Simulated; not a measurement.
CsH (NiAs type) at its r2SCAN geometry, run at 4 levels of theory. All values are calculated for a non-magnetic cell, which may be hypothetical.

The LDA input:
```yaml
crystal:
  lattice:
    - [4.3682285155, 0.0, 0.0]
    - [-2.1841142577, 3.7829968639, 0.0]
    - [0.0, 0.0, 7.8490600273]
  atoms:
    - { symbol: Cs, position: [0.0, 0.0, 0.0] }
    - { symbol: Cs, position: [0.0, 0.0, 0.5] }
    - { symbol: H, position: [0.3333333333, 0.6666666667, 0.25] }
    - { symbol: H, position: [0.6666666667, 0.3333333333, 0.75] }
kpoints:
  mp_grid: { grid: [12, 12, 4] }
  band_path:
    path:
      - [0.0, 0.0, 0.0]
      - [0.5, 0.0, 0.0]
      - [0.3333333333, 0.3333333333, 0.0]
      - [0.0, 0.0, 0.5]
      - [0.5, 0.0, 0.5]
      - [0.3333333333, 0.3333333333, 0.5]
      - [0.0, 0.5, 0.0]
    npoints: 1
hamiltonian:
  xc: lda
scf:
  occupations: { method: fixed }
  n_extra_bands: 5
output:
  forces: true
  stress: true
  eigenvalues: true
  write_density: true
  write_potential: true
  elf: true
  volumetric_format: npy
```

Main results, then, where recorded, the levels near the gap in eV from the Fermi energy (columns number the bands from 0), one row a point of the path (Γ, M, K, A, L, H, M):
```
Crystal: 4 atoms, lattice volume = 129.706 Å³
Symmetry: 24 space group operations
Space group: P63/mmc (ITA 194)
```
```
Basis set: ecut = 420 eV, 2577 PW (Γ)
k-points: 57 of 576
SCF 1 converged in 6 iterations: F = -11041.687499 eV  dr2 = 7.89e-9
Free energy (F): -11041.687499 eV
Fermi energy:    3.084012 eV
--- Stress (GPa, compression-positive) ---
       -1.179870       0.000000       0.000000
        0.000000      -1.179870       0.000000
        0.000000       0.000000      -1.600886
  P = ⅓ Tr σ = -1.3202 GPa (-13.202 kbar)
```
```tsv
band_5	band_6	band_7	band_8	band_9	band_10	band_11	band_12
-7.901	-7.901	-7.792	-1.844	-0.142	2.207	3.344	4.757
-8.220	-8.071	-7.698	-1.200	0.000	1.936	3.292	3.711
-8.422	-8.422	-7.686	-0.599	-0.599	3.091	3.091	3.422
-7.968	-7.968	-7.968	-1.073	-1.073	3.286	3.286	5.141
-8.319	-8.146	-8.146	-0.646	-0.646	2.653	2.653	5.064
-8.520	-8.297	-8.297	-0.546	-0.546	3.205	3.205	5.065
-8.220	-8.071	-7.698	-1.200	0.000	1.936	3.292	3.711
```

LDA gives a direct gap of 1.94 eV at M.

Q: In the first input these blocks are replaced (the band path and keys that only write files left aside):
```yaml
hamiltonian:
  xc: pbe
scf:
  occupations: { method: fixed }
  n_extra_bands: 10
magnetization:
  noncollinear: true
  spin_orbit: true
```
What comes out?

A:
```
Basis set: ecut = 420 eV, 2577 PW (Γ)
k-points: 57 of 576
SCF 1 converged in 7 iterations: F = -11382.296620 eV  dr2 = 3.31e-8
Free energy (F): -11382.296620 eV
Fermi energy:    3.270394 eV
--- Stress (GPa, compression-positive) ---
        0.292811       0.000000       0.000000
        0.000000       0.292811       0.000000
        0.000000       0.000000       0.232556
  P = ⅓ Tr σ = 0.2727 GPa (2.727 kbar)
```
```tsv
band_10	band_11	band_12	band_13	band_14	band_15	band_16	band_17	band_18	band_19	band_20	band_21	band_22	band_23	band_24	band_25
-7.495	-7.495	-7.357	-7.357	-7.319	-7.319	-1.676	-1.676	-0.126	-0.126	2.601	2.601	3.627	3.627	4.938	4.938
-8.035	-8.035	-7.721	-7.721	-7.339	-7.339	-1.133	-1.133	0.000	0.000	2.291	2.291	3.594	3.594	4.005	4.005
-8.138	-8.138	-7.902	-7.902	-7.386	-7.386	-0.598	-0.598	-0.534	-0.534	3.353	3.353	3.467	3.467	3.758	3.758
-7.771	-7.771	-7.427	-7.427	-7.427	-7.427	-0.954	-0.954	-0.954	-0.954	3.576	3.576	3.576	3.576	5.313	5.313
-8.057	-8.057	-7.690	-7.690	-7.690	-7.690	-0.606	-0.606	-0.606	-0.606	2.995	2.995	2.995	2.995	5.299	5.299
-8.005	-8.005	-7.850	-7.850	-7.838	-7.838	-0.559	-0.559	-0.481	-0.481	3.466	3.466	3.585	3.585	5.256	5.256
-8.035	-8.035	-7.721	-7.721	-7.339	-7.339	-1.133	-1.133	0.000	0.000	2.291	2.291	3.594	3.594	4.005	4.005
```
With PBE+SOC the gap is 2.29 eV and direct, at M. The mean pressure is +0.27 GPa (compression positive), so PBE+SOC would enlarge the cell's volume.

r2SCAN. Against the first input these blocks differ (the band path and keys that only write files left aside):
```yaml
hamiltonian:
  xc: r2scan
```

```
Basis set: ecut = 500 eV, 3287 PW (Γ)
k-points: 57 of 576
SCF 1 converged in 6 iterations: F = -11404.682398 eV  dr2 = 2.75e-8
Free energy (F): -11404.682398 eV
Fermi energy:    3.043288 eV
--- Stress (GPa, compression-positive) ---
        0.002913       0.000000       0.000000
        0.000000       0.002913       0.000000
        0.000000       0.000000       0.009956
  P = ⅓ Tr σ = 0.0053 GPa (0.053 kbar)
```
```tsv
band_5	band_6	band_7	band_8	band_9	band_10	band_11	band_12
-8.164	-8.164	-8.039	-1.622	-0.139	3.069	4.049	5.442
-8.469	-8.326	-7.949	-1.127	0.000	2.603	4.018	4.506
-8.661	-8.661	-7.937	-0.562	-0.562	3.701	3.701	4.314
-8.228	-8.228	-8.228	-0.920	-0.920	3.998	3.998	5.841
-8.546	-8.399	-8.399	-0.599	-0.599	3.318	3.318	5.800
-8.754	-8.524	-8.524	-0.519	-0.519	3.818	3.818	5.807
-8.469	-8.326	-7.949	-1.127	0.000	2.603	4.018	4.506
```

With r2SCAN the gap is 2.60 eV and direct, at M. The mean stress is close to zero (0.01 GPa).

HSE06+SOC. Against the first input these blocks differ (the band path and keys that only write files left aside):
```yaml
kpoints:
  mp_grid: { grid: [6, 6, 2] }
hamiltonian:
  xc: hse06
scf:
  occupations: { method: fixed }
  n_extra_bands: 10
magnetization:
  noncollinear: true
  spin_orbit: true
output:
  eigenvalues: true
```

```
Basis set: ecut = 420 eV, 2577 PW (Γ)
k-points: 14 of 72
SCF 1 stopped early in 6 iterations: F = -11382.296637 eV  dr2 = 7.84e-6
Exchange kernel: α = 0.2500, screened, ω = 0.2079 Å⁻¹, Wigner–Seitz truncation, v(0) = 1042.1866 eV·Å³, q-mesh 6×6×2
SCF 2 stopped early in 5 iterations: F = -11380.403090 eV  dr2 = 1.67e-6
hybrid outer 1: dexx = +2.992e-3 eV, tail = 9.82e-6 eV
SCF 3 converged in 2 iterations: F = -11380.403233 eV  dr2 = 4.20e-8
hybrid outer 2: dexx = +1.185e-7 eV, tail = 1.00e-7 eV, Δε = 1.22e-3 eV
Free energy (F): -11380.403233 eV
Fermi energy:    2.613355 eV
```
```tsv
band_10	band_11	band_12	band_13	band_14	band_15	band_16	band_17	band_18	band_19	band_20	band_21	band_22	band_23	band_24	band_25
-7.914	-7.914	-7.768	-7.768	-7.726	-7.726	-1.758	-1.758	-0.142	-0.142	3.548	3.548	4.677	4.677	6.034	6.034
-8.489	-8.489	-8.150	-8.150	-7.748	-7.748	-1.206	-1.206	0.000	0.000	3.207	3.207	4.601	4.601	5.079	5.079
-8.604	-8.604	-8.339	-8.339	-7.798	-7.798	-0.630	-0.630	-0.558	-0.558	4.287	4.287	4.400	4.400	4.804	4.804
-8.214	-8.214	-7.842	-7.842	-7.842	-7.842	-0.984	-0.984	-0.984	-0.984	4.556	4.556	4.556	4.556	6.437	6.437
-8.510	-8.510	-8.119	-8.119	-8.119	-8.119	-0.636	-0.636	-0.636	-0.636	3.940	3.940	3.940	3.940	6.382	6.382
-8.445	-8.445	-8.291	-8.291	-8.273	-8.273	-0.596	-0.596	-0.510	-0.510	4.403	4.403	4.521	4.521	6.331	6.331
-8.489	-8.489	-8.150	-8.150	-7.748	-7.748	-1.206	-1.206	0.000	0.000	3.207	3.207	4.601	4.601	5.079	5.079
```

The HSE06+SOC gap is direct at M: 3.21 eV.

Small level splittings and stresses of the hybrids carry the error of their coarser meshes.

Totals of different functionals, or with and without spin-orbit coupling, can't be compared.

Only the levels marked +SOC include spin-orbit coupling.

Run times: 7 timed runs behind this (inputs of 4 atoms) needed 4.3 s to 8.9 min of wall time each (median 9.2 s), on 2 threads of Arm Neoverse V2. Among them: LDA single point, 4.3 s; PBE band structure, 5.8 s; r2SCAN single point, 9.2 s; PBE relaxation, 9.2 s; r2SCAN relaxation, 10 s. Launch command: `dft run input.yaml --threads 2 --pin off --max-ram 2211MiB --backend cpu --events-out ev --progress --plain --runs-dir out`. The times give a sense of scale, and aren't a controlled comparison. The hosts were shared, so the times are rough. The program was a development build.
